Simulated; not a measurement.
## Calculated with an electronic-structure code: CaHBr, relaxation

Run with:

```bash
dft run input.yaml --threads 1 --pin off --max-ram 2560MiB --backend cpu --events-out ev --progress --plain --runs-dir out
```

input.yaml:

```yaml
crystal:
  lattice:
    - [4.17213, 0.0, 0.0]
    - [0.0, 4.17213, 0.0]
    - [0.0, 0.0, 7.149701]
  atoms:
    - { symbol: Ca, position: [0.0, 0.5, 0.155] }
    - { symbol: Ca, position: [0.5, 0.0, 0.845] }
    - { symbol: H, position: [0.0, 0.0, 0.0] }
    - { symbol: H, position: [0.5, 0.5, 0.0] }
    - { symbol: Br, position: [0.0, 0.5, 0.68] }
    - { symbol: Br, position: [0.5, 0.0, 0.32] }
  symmetry: { tolerance: 0.0003 }
kpoints:
  mp_grid: { grid: [4, 4, 3], shift: [0, 0, 0] }
magnetization:
  spin_polarized: false
scf:
  occupations: { method: gaussian, width: 0.2 }
  lower_state_search: light
hamiltonian:
  pseudopotentials: { kind: paw }
  xc: pbe
basis:
  ecutwfc: 420
output:
  forces: true
  stress: true
  eigenvalues: true
relax:
  max_steps: 40
  cell: {}
```

Origin of the cell: a known structure type with other elements, at an estimated volume, so it need not be a known compound.

Output (shortened):

```
The last accepted step is kept in <dir> (removed where the run ends without a failure and the disk answers)
Pseudopotentials: kind: paw
Pseudopotential: Ca, paw, valence charge 10, recommended cutoff 420 eV (normal), Ca.paw
Pseudopotential: H, paw, valence charge 1, recommended cutoff 420 eV (normal), H.paw
Pseudopotential: Br, paw, valence charge 7, recommended cutoff 420 eV (normal), Br.paw
Functional definition: PBE
  exchange = pbe_x(kappa = kappa, mu = beta*pi^2/3)
  correlation = pbe_c(beta = beta)
Crystal: 6 atoms, lattice volume = 124.452 Å³
Basis set: ecut = 420 eV, 2415 PW (Γ), exchange–correlation on 60×60×96 points (8 copies of the dense FFT grid, shifted against one another)
Bands: 24, of which v1, the nominal top of the filled ones, is band 18 counted from 1 (17 counted from 0)
Symmetry: 16 space group operations
[… 8 lines left out …]
Initial density: superposition of atomic densities (neutral atoms: chi_scale 0, normalization atom), corrected by the library's trained network
Functional: x = pbe(κ = 0.804, μ = 0.219515), c = pbe(β = 0.066725)
SCF iter   1: F=—  HF=-9239.557921 eV  Δρ=8.96e-4  dr2=6.77e-4
SCF iter   2: F=—  HF=-9239.558891 eV  Δρ=5.36e-4  dr2=2.98e-4
SCF iter   3: F=—  HF=-9239.559149 eV  Δρ=2.34e-4  dr2=4.12e-5
SCF iter   4: F=—  HF=-9239.559187 eV  Δρ=4.29e-5  dr2=3.38e-6
SCF iter   5: F=—  HF=-9239.559187 eV  Δρ=1.76e-5  dr2=1.01e-6
SCF iter   6: F=—  HF=-9239.559187 eV  Δρ=8.79e-6  dr2=2.58e-7
SCF iter   7: F=-9239.559187 eV  HF=-9239.559187 eV  Δρ=2.99e-6  dr2=3.70e-8
relax step   1: F+E_penalty+E_count = -9239.559187 eV  Δ(F+E_penalty+E_count) = +0.000e0 eV  max|allowed force component| = 1.986e-1 eV/Å  Δτ_max = 0.0000 Å  P = -1.915 GPa  Ω = 124.452 Å³  ( […]
relax step   2: F+E_penalty+E_count = -9239.713037 eV  Δ(F+E_penalty+E_count) = -1.539e-1 eV  max|allowed force component| = 4.758e-1 eV/Å  Δτ_max = 0.1320 Å  P = +0.864 GPa  Ω = 113.864 Å³ […]
relax step   3: F+E_penalty+E_count = -9239.669736 eV  Δ(F+E_penalty+E_count) = +4.330e-2 eV  max|allowed force component| = 7.361e-1 eV/Å  Δτ_max = 0.1902 Å  P = +1.944 GPa  Ω = 111.385 Å³ […]
[… 11 lines left out …]
relax step  15: F+E_penalty+E_count = -9239.884020 eV  Δ(F+E_penalty+E_count) = +1.515e-4 eV  max|allowed force component| = 1.541e-3 eV/Å  Δτ_max = 0.0171 Å  P = +0.008 GPa  Ω = 132.595 Å³ […]
relax step  16: F+E_penalty+E_count = -9239.883968 eV  Δ(F+E_penalty+E_count) = +5.191e-5 eV  max|allowed force component| = 4.635e-4 eV/Å  Δτ_max = 0.0025 Å  P = +0.002 GPa  Ω = 132.793 Å³ […]
relax step  17: F+E_penalty+E_count = -9239.885989 eV  Δ(F+E_penalty+E_count) = -2.021e-3 eV  max|allowed force component| = 7.349e-4 eV/Å  Δτ_max = 0.0000 Å  P = -0.001 GPa  Ω = 132.793 Å³  stress off target by 1.11e-2 GPa […]
SCF 17 converged in 5 iterations: F = -9239.885989 eV  dr2 = 1.18e-11
basis re-selected at this cell: Δ(F+E_penalty+E_count) = -2.021e-3 eV, ΔP = -0.002 GPa vs the last step (what re-selecting the basis moved, of the pressure what is left beyond the Pulay corre […]
SCF converged after 5 iterations
Free energy (F): -9239.885989 eV
Harris-Foulkes:  -9239.885989 eV  (|F-HF|=6.91e-11)
Internal energy: -9239.885989 eV  (E = F + TS)
E sigma→0 (E₀):  -9239.885989 eV
Fermi energy:    4.960596 eV
[… 19 lines left out …]
  atom   4  H     -0.000000     0.000000     0.000000
  atom   5  Br     0.000000     0.000000    -0.000195
  atom   6  Br    -0.000000     0.000000     0.000195
  max |Σ_I F_I| component: 0.0 eV/Å
--- Stress (GPa, compression-positive) ---
       -0.006419       0.000000      -0.000000
        0.000000      -0.006419       0.000000
       -0.000000       0.000000       0.011096
  P = ⅓ Tr σ = -0.0006 GPa (-0.006 kbar)
--- Relaxed structure (15 steps of the walk, 14 accepted, 2 SCFs on fresh bases) ---
  F+E_penalty+E_count = -9239.885989 eV   max|allowed force component| = 7.349e-4 eV/Å   (the final SCF, on the basis selected at the relaxed cell)
```

Caveats: settings drawn outside the advised range, so the result may not be the system's; the relaxation held the start's symmetry, so the end may be a saddle point; wide smearing.

It ran for 41 s on 1 thread of Intel(R) Xeon(R) Platinum 8488C (Sapphire Rapids), with other jobs on the host, peak memory 0.46 GiB, from the program's own first density.
